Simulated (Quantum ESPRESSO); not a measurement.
Crystal: TiTe.

```
Ti Te
1.0
     4.86799    0.00000    0.00000
     0.00000    4.86799    0.00000
     0.00000    0.00000    6.06066
Ti Te
2 2
Direct
  0.00000 0.50000 0.00000
  0.50000 0.00000 0.50000
  0.00000 0.00000 0.25000
  0.00000 0.00000 0.75000
```

The cell comes from a database or a generator and needn't be the stable form of this composition.

Base run:

```yaml
Program: Quantum ESPRESSO 7.5
Functional: revPBE
Potentials_or_basis: unnamed-code NC SR PBE
Cutoff: 1156 eV
Density_cutoff: 4626 eV
k_mesh: 4 × 4 × 3
Occupations: gaussian, width 0.05 eV
Spin: collinear spin, antiferromagnetic start
Starting_moments: "[2.0, -2.0, 0.0, 0.0] μB"
Hubbard_terms: Ti d U = 2 eV
```

Its results: band gap on the k mesh none (metal or under the smearing width); pressure 3.2 GPa; net moment 0.03 μB per cell; site moments Ti +1.76, -1.74; Te -0.00 μB.

The run is repeated on the same cell with these changes: functional from revPBE to PBEsol. What comes out?

Band gap on the k mesh none (metal or under the smearing width); pressure 0.4 GPa; net moment 0.00 μB per cell; site moments Ti +1.73, -1.73; Te +0.00 μB.

PBEsol binds more tightly than revPBE, so the same cell stands under less pressure.

Caveats: the potentials were made for another functional, which shifts forces and pressure; the U is typed as a test and isn't derived for this compound.

Wall times with 4 atoms in the input: revPBE+U single point, 4.7 min; PBEsol+U single point, 5.2 min. They ran on 2 MPI ranks of Arm Neoverse V2. Launch command: `OMP_NUM_THREADS=1 mpirun -n 2 pw.x -nk 2 -in pw.in > pw.out`. Each time covers all that its run computed. The hosts were shared with other jobs, which can slow a run.
